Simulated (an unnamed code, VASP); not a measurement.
Sn2Ge: VASP beside the unnamed code

```xyz
3
Lattice="0.0000 3.3958 3.3958 3.3958 0.0000 3.3958 3.3958 3.3958 0.0000" Properties=species:S:1:pos:R:3 pbc="T T T"
Sn    5.0937    5.0937    5.0937
Sn    1.6979    1.6979    1.6979
Ge    0.0000    0.0000    0.0000
```

The cell comes from a database or a generator and needn't be the stable form of this composition.

Alike in both runs: functional LDA; k mesh 12 × 12 × 12; occupations gaussian, width 0.1 eV; no spin polarisation.

The unnamed code relaxed the structure, and its values are those at the end. VASP's run is a single point on that final structure, the one shown.

```csv
,VASP,unnamed code
version,VASP 6.6.1,unnamed code
potentials or method,"VASP PAW LDA potentials, release 64 (Sn_d, Ge_d)","scalar-relativistic, plane waves, PAW"
plane-wave cutoff (eV),520,420
valence electrons in the cell,42,42
```

|  | VASP | unnamed code | unnamed code less VASP |
| --- | --- | --- | --- |
| gap on the k mesh at the Fermi level (eV) | none | none | - |
| pressure (GPa) | 0.0 | 0.0 | -0.02 |

A gap of «none» marks a metal or a gap that the smearing closes.
